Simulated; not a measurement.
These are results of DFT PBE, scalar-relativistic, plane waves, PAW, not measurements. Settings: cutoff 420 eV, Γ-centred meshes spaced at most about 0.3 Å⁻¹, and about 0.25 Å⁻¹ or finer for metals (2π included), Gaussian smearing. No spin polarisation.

These are static total energies at zero pressure.

Two relaxed structures of Sc2BP3:

1.

```
Sc B P
1.0
     4.26389    0.00000    0.00000
    -2.13195    3.69264    0.00000
     0.00000    0.00000    8.87173
Sc B P
2 1 3
Cartesian
  0.0000 2.4618 4.4359
  0.0000 0.0000 0.0000
  0.0000 0.0000 4.4359
  0.0000 0.0000 2.6887
  0.0000 0.0000 6.1830
  0.0000 2.4618 0.0000
```

2.

```
Sc B P
1.0
     4.05149    0.00000    0.00000
     0.00000    3.28900    0.00000
    -2.03519    0.00000    6.96284
Sc B P
2 1 3
Direct
  0.51100 0.50000 0.24448
  0.99108 0.00000 0.75250
  0.60673 0.00000 0.97860
  0.38934 0.50000 0.61736
  0.11959 0.00000 0.39513
  0.88226 0.50000 0.01194
```

Question: Which would you expect to be lower, and how large is the difference?

Answer: Cell 2 is lower, by 0.33 eV/atom. Cell 1 has space group P-6m2 (No. 187), 23.3 Å³/atom and no gap on its mesh; cell 2 has space group Pm (No. 6), 15.5 Å³/atom and no gap. The shortest distance is 1.75 Å (B–P) in cell 1 and 1.96 Å (B–P) in cell 2. Cell 2 holds P–P chains (shortest 2.35 Å); in cell 1 the shortest P–P distance is 3.49 Å. The denser one is the lower, and pressure would at first widen the difference. In cell 1, Sc on its first site has 3 B at 2.46 Å and 6 P at 3.02 Å; around B lie 2 P at 1.75 Å and 3 Sc at 2.46 Å; around P on a site of symmetry 3m lie 1 B at 1.75 Å, 1 Sc at 2.69 Å and 3 Sc at 3.02 Å; 2 more sites not described. In cell 2, Sc on its first site has 4 P at 2.56–2.72 Å, 2 B at 2.64 Å, 3 P at 2.88–2.91 Å and 2 Sc at 3.29 Å; B is surrounded by 2 P at 1.96 Å and 4 Sc at 2.56–2.64 Å; around P on its first site lie 2 P at 2.35 Å, 2 Sc at 2.68 Å and 3 Sc at 2.88 Å; 3 more sites not described. Origin: cell 1, invented; cell 2, invented, then shaken at random and relaxed again.

Cells relaxed within their symmetry can be saddle points.
